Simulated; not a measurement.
The calculation used DFT PBE, scalar-relativistic, plane waves, PAW. Settings: cutoff 420 eV, Γ-centred meshes spaced at most about 0.3 Å⁻¹, and about 0.25 Å⁻¹ or finer for metals (2π included), Gaussian smearing. No spin polarisation.

Temperature and zero-point effects are left out.

Two forms of Ca₄Au were relaxed alike.

A.

```cif
data_structure
_symmetry_space_group_name_H-M 'Pm-3m'
_symmetry_Int_Tables_number 221
_cell_length_a 5.8038
_cell_length_b 5.8038
_cell_length_c 5.8038
_cell_angle_alpha 90.000
_cell_angle_beta 90.000
_cell_angle_gamma 90.000
_cell_volume 195.50
loop_
_atom_site_label
_atom_site_type_symbol
_atom_site_symmetry_multiplicity
_atom_site_Wyckoff_symbol
_atom_site_fract_x
_atom_site_fract_y
_atom_site_fract_z
_atom_site_occupancy
Ca1 Ca 3 c 0.00000 0.50000 0.50000 1
Ca2 Ca 1 a 0.00000 0.00000 0.00000 1
Au1 Au 1 b 0.50000 0.50000 0.50000 1
```

B.

```cif
data_structure
_symmetry_space_group_name_H-M 'Im-3m'
_symmetry_Int_Tables_number 229
_cell_length_a 7.1763
_cell_length_b 7.1763
_cell_length_c 7.1763
_cell_angle_alpha 90.000
_cell_angle_beta 90.000
_cell_angle_gamma 90.000
_cell_volume 369.57
loop_
_atom_site_label
_atom_site_type_symbol
_atom_site_symmetry_multiplicity
_atom_site_Wyckoff_symbol
_atom_site_fract_x
_atom_site_fract_y
_atom_site_fract_z
_atom_site_occupancy
Ca1 Ca 8 c 0.25000 0.25000 0.75000 1
Au1 Au 2 a 0.00000 0.00000 0.00000 1
```

Question: Which would you expect to be lower, and how large is the difference?

Answer: A is lower, by 132 meV/atom. A has space group Pm-3m (No. 221), 39.1 Å³/atom and no gap on its mesh; B has space group Im-3m (No. 229), 37.0 Å³/atom and no gap. Counting all near atoms (those within 1.25 times the shortest distance at each site; a plus sign parts nearer from farther groups; a slash parts the counts of unlike sites), A has Ca 2/12+8, Au 6 and B has Ca 2+6, Au 8. The lower one is the more open, so pressure narrows the difference. In A, Ca on a site of symmetry 4/mmm is surrounded by 2 Au at 2.90 Å and 12 Ca at 4.10 Å; Ca on a site of symmetry m-3m has 12 Ca at 4.10 Å; around Au lie 6 Ca at 2.90 Å. In B, Ca is surrounded by 2 Au at 3.11 Å and 6 Ca at 3.59 Å; Au has 8 Ca at 3.11 Å. Both come from invented guesses. Checks on A: no imaginary mode at Γ (other wave vectors untested).

Spin–orbit coupling, which can matter for Au, is left out. Cells relaxed within their symmetry can be saddle points.
